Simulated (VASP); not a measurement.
# GaP: G0W0 on PBE, by spin-orbit coupling

GaP, F-43m (no. 216), 2 atoms in the cell.

| Spin-orbit coupling | Quasiparticle gap on the mesh (eV) | Gap of the starting point on the mesh (eV) | Quasiparticle gap at the zone centre (eV) | Starting gap at the zone centre (eV) | Correction of the gap between the band edges on the mesh (eV) | Time (s) |
|---|---|---|---|---|---|---|
| no | 2.26 | 1.70 | 2.71 | 1.80 | 0.56 | 11 |
| yes | 2.23 | 1.67 | 2.69 | 1.77 | 0.56 | 54 |

Limits: the gaps are those between levels on the mesh, so a band edge that lies off it isn't seen; an odd mesh misses the points of the zone boundary, where band edges often lie.

## Input of the first row

INCAR.step1:
```
SYSTEM = GaP
PREC = Accurate ; ENCUT = 500
ISMEAR = 0 ; SIGMA = 0.05
LASPH = .TRUE. ; LREAL = .FALSE.
GGA = PE ; ALGO = Normal
EDIFF = 1E-8 ; NELM = 150
LWAVE = .TRUE. ; LCHARG = .FALSE.
KPAR = 4
```

INCAR.step2, as INCAR.step1 but for:
```
- ALGO = Normal
- NELM = 150
+ ALGO = Exact
+ NELM = 1
+ ISTART = 1
+ NBANDS = 116
+ LOPTICS = .TRUE.
```

INCAR.step3:
```
SYSTEM = GaP
PREC = Accurate ; ENCUT = 500
ISMEAR = 0 ; SIGMA = 0.05
LASPH = .TRUE. ; LREAL = .FALSE.
GGA = PE ; ALGO = EVGW0
NBANDS = 116 ; NBANDSGW = 13
ENCUTGW = 130 ; NOMEGA = 96
PRECFOCK = Fast ; ISTART = 1
LWAVE = .FALSE. ; LCHARG = .FALSE.
NELMGW = 1 ; OMEGAMAX = 30
KPAR = 4
```

KPOINTS:
```
k-points
0
Gamma
  3 3 3
```

POSCAR:
```
GaP
1.0
    0.0000000000      2.7252500000      2.7252500000
    2.7252500000      0.0000000000      2.7252500000
    2.7252500000      2.7252500000      0.0000000000
Ga P
1 1
Direct
    0.0000000000      0.0000000000      0.0000000000
    0.7500000000      0.7500000000      0.7500000000
```

Commands (each step's output is kept before the next begins):
```
cat potpaw_PBE.64/Ga_d_GW/POTCAR potpaw_PBE.64/P_GW/POTCAR > POTCAR
cp INCAR.step1 INCAR
mpirun -np 4 vasp_std > vasp.out
cp INCAR.step2 INCAR
mpirun -np 4 vasp_std > vasp.out
cp INCAR.step3 INCAR
mpirun -np 4 vasp_std > vasp.out
```

Changes of the last row against the first:
```
(step 1)
+ LSORBIT = True
+ GGA_COMPAT = False
+ MAGMOM = 0 0 0 0 0 0
(step 2)
- NBANDS = 116
+ LSORBIT = True
+ GGA_COMPAT = False
+ MAGMOM = 0 0 0 0 0 0
+ NBANDS = 232
(step 3)
- NBANDS = 116
- NBANDSGW = 13
+ LSORBIT = True
+ GGA_COMPAT = False
+ MAGMOM = 0 0 0 0 0 0
+ NBANDS = 232
+ NBANDSGW = 26
- mpirun -np 4 vasp_std > vasp.out
+ mpirun -np 4 vasp_ncl > vasp.out
```

VASP 6.6.1 took 11 s on 4 cores (Intel Xeon 6975P-C (Granite Rapids)), a shared host.
